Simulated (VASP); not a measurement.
TaAlO3:

```
CELL_PARAMETERS angstrom
5.72616 -0.01840 0.00334
-1.43951 2.58074 -0.04778
0.00437 -0.14200 7.71623
ATOMIC_POSITIONS crystal
Ta 0.98561 0.99545 0.15078
Ta 0.48557 0.01297 0.13813
Al 0.31976 0.41186 0.55398
Al 0.87638 0.32425 0.54220
O 0.99479 0.05039 0.64219
O 0.47990 0.90171 0.63514
O 0.19314 0.62425 0.04065
O 0.64885 0.68968 0.00079
O 0.16598 0.56746 0.38438
O 0.73016 0.84026 0.40534
```

The cell was built by a generator and needn't be a form met in nature.

| Quantity | Value |
| --- | --- |
| Program | VASP 6.6.1 |
| Task | relaxation of cell and atoms |
| Functional | PBE |
| Potentials or basis | VASP PAW PBE potentials, release 64 (Ta_pv, Al, O) |
| Cutoff | 520 eV |
| k mesh | 7 × 7 × 3 |
| Occupations | gaussian, width 0.05 eV |
| Spin | no spin polarisation |

At the start: pressure 45.2 GPa; volume 11.38 Å³/atom.

Problem. Where does the relaxation end?

Solution. Over 108 steps the energy falls by 1203.0 meV/atom and the volume is 11.16 Å³/atom (-1.9 %); space group Cm (No. 8, to 0.05 Å).

The path:
```csv
step,energy change (eV),largest force (eV/Å),pressure (GPa),volume (Å³)
1,0.0000,20.1750,45.17,113.79
4,-0.3681,5.3683,-28.61,150.47
7,-10.1236,1.8511,-9.29,118.32
10,-10.6538,1.7154,3.88,111.65
13,-10.9863,0.4874,-1.63,113.15
16,-11.0192,0.3527,0.55,112.12
19,-11.0401,0.1713,0.06,112.27
22,-11.0450,0.1840,0.13,112.48
25,-11.0519,0.0819,0.18,112.58
28,-11.0539,0.0602,0.07,112.80
31,-11.0554,0.1171,-0.37,113.19
34,-11.0572,0.1397,0.46,113.20
37,-11.0623,0.2233,0.23,114.29
40,-11.0665,0.1722,-0.68,115.39
43,-11.0745,0.2224,0.18,116.04
46,-11.0787,0.3169,0.61,116.30
49,-11.1010,0.4769,-1.26,118.75
52,-11.1061,0.5599,-2.03,119.99
55,-11.1477,0.7201,-2.25,121.88
58,-11.2509,1.2750,-2.18,125.35
61,-11.4679,1.2550,4.26,122.05
64,-11.6089,0.6874,-1.40,124.04
67,-11.7086,0.3364,-0.07,122.56
70,-11.7659,0.4530,-1.33,121.29
73,-11.8350,0.6449,1.87,116.22
76,-11.8987,0.7191,-0.74,112.75
79,-11.9540,0.4902,-0.66,112.26
82,-12.0018,0.2294,0.18,110.80
85,-12.0131,0.1768,0.31,110.39
88,-12.0199,0.0786,0.02,110.57
91,-12.0228,0.0826,0.19,110.74
94,-12.0248,0.0600,-0.22,111.12
97,-12.0271,0.0498,0.04,111.36
100,-12.0279,0.0611,-0.04,111.51
103,-12.0288,0.0425,0.06,111.60
106,-12.0293,0.0382,0.01,111.60
108,-12.0296,0.0291,-0.01,111.58
```

Final structure:
```
Ta Al O
1.0
     5.96950    0.02314   -0.49491
    -1.48095    2.59010    0.25405
    -0.78602    0.46941    7.28972
Ta Al O
2 2 6
Direct
  0.04176 0.93971 0.15917
  0.54182 0.93987 0.15896
  0.27626 0.45747 0.59717
  0.77619 0.45784 0.59726
  0.95181 0.10651 0.65236
  0.45167 0.10591 0.65236
  0.18248 0.66013 0.98977
  0.68318 0.66099 0.98971
  0.23785 0.54536 0.34841
  0.73710 0.54448 0.34841
```

Timing: the PBE cell relaxation behind this (10 atoms in its input) took 36 min (wall time) on 4 MPI ranks of Intel Xeon Platinum 8488C (Sapphire Rapids). Command: `mpirun -np 4 vasp_std > vasp.out`. The host was shared with other jobs, which can slow a run.
